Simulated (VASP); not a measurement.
Crystal: GePd.

```
CELL_PARAMETERS angstrom
5.19000 0.00000 0.00000
-2.59500 4.49467 0.00000
0.00000 0.00000 4.19000
ATOMIC_POSITIONS crystal
Ge 0.33333 0.66667 0.50000
Ge 0.66667 0.33333 0.50000
Ge 0.00000 0.00000 0.00000
Pd 0.50000 0.00000 0.00000
Pd 0.50000 0.50000 0.00000
Pd 0.00000 0.50000 0.00000
```

The cell was built by a generator and needn't be a form met in nature.

```yaml
Program: VASP 6.6.1
Task: relaxation of cell and atoms
Functional: PBE
Potentials_or_basis: VASP PAW PBE potentials, release 64 (Ge_d, Pd)
Cutoff: 520 eV
k_mesh: 4 × 4 × 4
Occupations: gaussian, width 0.15 eV
Spin: no spin polarisation
```

At the start: pressure 17.1 GPa; volume 16.29 Å³/atom.

**Question.** How do energy, volume and symmetry change on relaxing?

**Answer.** Over 5 steps the energy falls by 125.0 meV/atom and the volume is 18.26 Å³/atom (+12.1 %); space group P6/mmm (No. 191, to 0.05 Å).

The path:
| step | energy change (eV) | largest force (eV/Å) | pressure (GPa) | volume (Å³) |
| --- | --- | --- | --- | --- |
| 1 | 0.0000 | 0.0000 | 17.08 | 97.74 |
| 2 | -0.2038 | 0.0000 | -10.35 | 124.31 |
| 3 | -0.6827 | 0.0000 | -0.74 | 110.93 |
| 4 | -0.7294 | 0.0000 | -0.70 | 110.31 |
| 5 | -0.7499 | 0.0000 | 0.14 | 109.58 |

Final structure:
```yaml
crystal:
  lattice:
    - [5.53744, 0.00000, 0.00000]
    - [-2.76872, 4.79557, 0.00000]
    - [0.00000, 0.00000, 4.12655]
  atoms:
    - { symbol: Ge, position: [0.33333, 0.66667, 0.50000] }
    - { symbol: Ge, position: [0.66667, 0.33333, 0.50000] }
    - { symbol: Ge, position: [0.00000, 0.00000, 0.00000] }
    - { symbol: Pd, position: [0.50000, 0.00000, 0.00000] }
    - { symbol: Pd, position: [0.50000, 0.50000, 0.00000] }
    - { symbol: Pd, position: [0.00000, 0.50000, 0.00000] }
```

Caveat: the k mesh is coarse (spacing up to 0.37 Å⁻¹), so the values aren't converged.

Time and hardware: the PBE cell relaxation behind this (6 atoms in its input) took 66 s of wall time on 2 MPI ranks of Intel Xeon Platinum 8488C (Sapphire Rapids). Command: `mpirun -np 2 vasp_std > vasp.out`. The host was shared, so the time is rough.
